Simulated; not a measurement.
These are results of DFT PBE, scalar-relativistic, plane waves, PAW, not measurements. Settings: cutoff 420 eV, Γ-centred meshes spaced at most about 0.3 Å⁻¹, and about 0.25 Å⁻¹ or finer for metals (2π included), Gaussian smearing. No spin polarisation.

All energies are static (0 K, no zero-point motion).

Question: Order these relaxed structures of MgReP3 by energy, lowest first, with the energy over the lowest of them.
A.

```xyz
5
Lattice="2.6982 1.5578 3.6257 -2.6982 1.5578 3.6257 0.0000 -3.1156 3.6257" Properties=species:S:1:pos:R:3 pbc="T T T"
Mg    0.0000    0.0000    5.2883
Re    0.0000    0.0000    0.7946
P    -1.1484    0.6630    2.9291
P     1.1484    0.6630    2.9291
P     0.0000   -1.3260    2.9291
```

B.

```xyz
10
Lattice="2.7315 1.5770 7.2486 -2.7315 1.5770 7.2486 0.0000 -3.1540 7.2486" Properties=species:S:1:pos:R:3 pbc="T T T"
Mg    0.0000    0.0000   18.3091
Mg    0.0000    0.0000    3.4367
Re    0.0000    0.0000   10.8729
Re    0.0000    0.0000    0.0000
P    -1.0713    0.6185    8.6276
P     0.0000   -1.2370    8.6276
P     1.0713    0.6185    8.6276
P     1.0713   -0.6185   13.1182
P    -1.0713   -0.6185   13.1182
P     0.0000    1.2370   13.1182
```

C.

```xyz
5
Lattice="2.7474 1.5862 3.5236 -2.7474 1.5862 3.5236 0.0000 -3.1725 3.5236" Properties=species:S:1:pos:R:3 pbc="T T T"
Mg    0.0000    0.0000    1.2276
Re    0.0000    0.0000    4.5760
P    -1.0981    0.6340    6.7720
P     1.0981    0.6340    6.7720
P     0.0000   -1.2680    6.7720
```

Answer: C (0 meV/atom), B (143 meV/atom), A (175 meV/atom). Forms: C R3m; B R-3m; A R3m. Counting P atoms around Mg and Re (those within 1.25 times the shortest such distance or 1.15 times the sum of covalent radii; a plus sign parts nearer from farther groups): C has Mg 3+6, Re 3+3; B has Mg 3, Re 6; A has Mg 3+6, Re 6. C holds P–P units of three or more atoms (shortest 2.20 Å); B holds P–P units of three or more atoms (shortest 2.14 Å); A holds P–P units of three or more atoms (shortest 2.30 Å). All come from invented guesses.

Spin–orbit coupling, which can matter for Re, is left out. Cells relaxed within their symmetry can be saddle points. Some types were kept out of the candidates beforehand, so the set may lack a known form.
